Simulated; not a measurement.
## Sc started on a Be site and Sc started on a Be site, 8.38 Å apart on the ideal sites in zincblende BeS, 64 atoms, charge 0

All numbers come from an electronic-structure code (PAW, plane waves, no spin–orbit coupling) at the single k point (¼, ¼, ¼) without its symmetry partners. The atoms were relaxed with PBEsol in a fixed cell; other functionals are single points on those atoms unless said otherwise. The valence top and gap of the host come from its small cell on a dense mesh, with the band extrema sought between the mesh points, lined up by the mean potential, PBEsol gap 2.91 eV, r²SCAN gap 3.55 eV.

Cell: a = 9.676 Å, b = 9.676 Å, c = 9.676 Å, α = 90.00°, β = 90.00°, γ = 90.00°.

Nearest atoms after relaxation, from the placed atom (for vacancies from the middle of the vacant sites): S at 2.38 Å, S at 2.39 Å, S at 2.39 Å, S at 2.39 Å, Be at 3.45 Å, Be at 3.45 Å, Be at 3.45 Å, Be at 3.48 Å.

Chemical potentials μ are those of reference phases of the elements at zero temperature by the same functional (the usual solids, diamond for C, grey Sn, and the molecules H2, N2, O2, F2, Cl2, Br2 and S8).

| functional | E(defect) − E(host) − Σ nμ + q·E_VBM (eV) | monopole (eV) | alignment (eV) | formation energy at E_F = VBM (eV) | moment (μB) | wall time, shared host |
| --- | --- | --- | --- | --- | --- | --- |
| PBEsol | 2.50 | 0.00 | 0.00 | 2.50 | 2.0 | 7.5 s on NVIDIA GB200 (relaxation) |

Estimate the formation energy and moment that r²SCAN gives on these atoms.

2.99 eV at E_F = VBM, moment 2.0 μB.

r²SCAN one-electron levels near the gap (the ten most localised at most), from the host's valence top:

```csv
level (eV),spin,filling,atoms sharing it,element of the atom with most weight
-0.30,up,1.00,30.1,spread
-0.30,up,1.00,30.7,spread
-0.26,down,1.00,28.4,spread
-0.26,down,1.00,29.2,spread
0.01,up,1.00,45.3,spread
0.01,up,1.00,45.4,spread
0.03,down,1.00,44.2,spread
0.03,down,1.00,44.4,spread
3.67,up,1.00,6.7,Sc
3.67,up,1.00,6.7,Sc
```

The charge may sit partly in a band of the host, at the cell's one k point and not at the band edge; then the formation energy is too high and the charge correction doesn't apply as it stands.

All elements are taken at their own reference at once; growth conditions shift these energies, within the limits that competing phases set.

One k point and a cell of this size can leave errors of several tenths of an eV in such numbers.
